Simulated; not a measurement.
Strain and the gap of MgSnP2 (ordering on zincblende)

MgSnP2 as one 4-atom ordering (R3m) on the zincblende lattice, relaxed with r2SCAN in a plane-wave code. The symmetry is R3m (No. 160, trigonal); a = 4.138 Å, c = 20.330 Å in the conventional setting, 25.12 Å³ an atom. Around Mg lie 4 P at 2.47–2.64 Å; around Sn lie 4 P at 2.43–2.62 Å; around P lie 1 Sn at 2.43 Å and 3 Mg at 2.47 Å; around P lie 3 Sn at 2.62 Å and 1 Mg at 2.64 Å.

The axes x, y and z are those of this cell:
```xyz
4
Lattice="2.0689 1.1945 6.7767 -2.0689 1.1945 6.7767 0.0000 -2.3889 6.7767" Properties=species:S:1:pos:R:3 pbc="T T T"
Mg    2.0689    1.1945    6.9379
Sn    0.0000    0.0000    9.9975
P     0.0000    0.0000    7.5714
P     0.0000    0.0000   17.8479
```

Unstrained: With HSE06 the gap is 0.400 eV and direct, at Γ. Meshes: HSE06 6×6×6. Strains are changes of length per length. After each strain the atoms were relaxed again with r2SCAN within the symmetry that the strain leaves, so tilts or polar shifts that break it weren't tested; points keep the names that they have in the unstrained zone. All values are calculated for a non-magnetic cell, which may be hypothetical.

Changes of the least gap in eV (an overlap counts as a negative gap):
```
                                                      strain  volume change (%)  space group   HSE06
epitaxial -1.5 % in the xy plane, free normal strain +0.92 %               -2.1          R3m  +0.150
                                     uniaxial +5.0 % along z               +5.0          R3m  -0.087
                            isotropic -3.0 % on every length               -8.7          R3m  +0.440
```

Epitaxial -1.5 % in the xy plane, free normal strain +0.92 %. HSE06: the gap goes from 0.400 to 0.550 eV (+0.150 eV); with HSE06 the top three valence levels at Γ, grouped 2+1 from the top over 637 meV, become 2+1 over 843 meV.

Uniaxial +5.0 % along z, other directions held. HSE06: the gap goes from 0.400 to 0.313 eV (-0.087 eV); with HSE06 the top three valence levels at Γ, grouped 2+1 from the top over 637 meV, become 2+1 over 929 meV.

Isotropic -3.0 % on every length. HSE06: the gap goes from 0.400 to 0.840 eV (+0.440 eV); with HSE06 the top three valence levels at Γ, grouped 2+1 from the top over 637 meV, become 2+1 over 648 meV. For HSE06, dE_g/d ln V = -4.8 eV over this step.

Spin-orbit coupling is left out, which matters wherever the heavy atoms make up the band edges.

The splittings at Γ are without spin-orbit coupling, which regroups them where it is of like size or larger.

Time and hardware: 4 timed runs behind this (HSE06 single point; inputs of 4 atoms) took 4.9 to 7.2 min of wall time each, on 4 threads of Arm Neoverse N1. Launch command: `dft run input.yaml --threads 4 --pin off --max-ram 4608MiB --backend cpu --events-out ev --progress --plain --runs-dir out`. The hosts were shared, so the times are rough. The program was a development build.
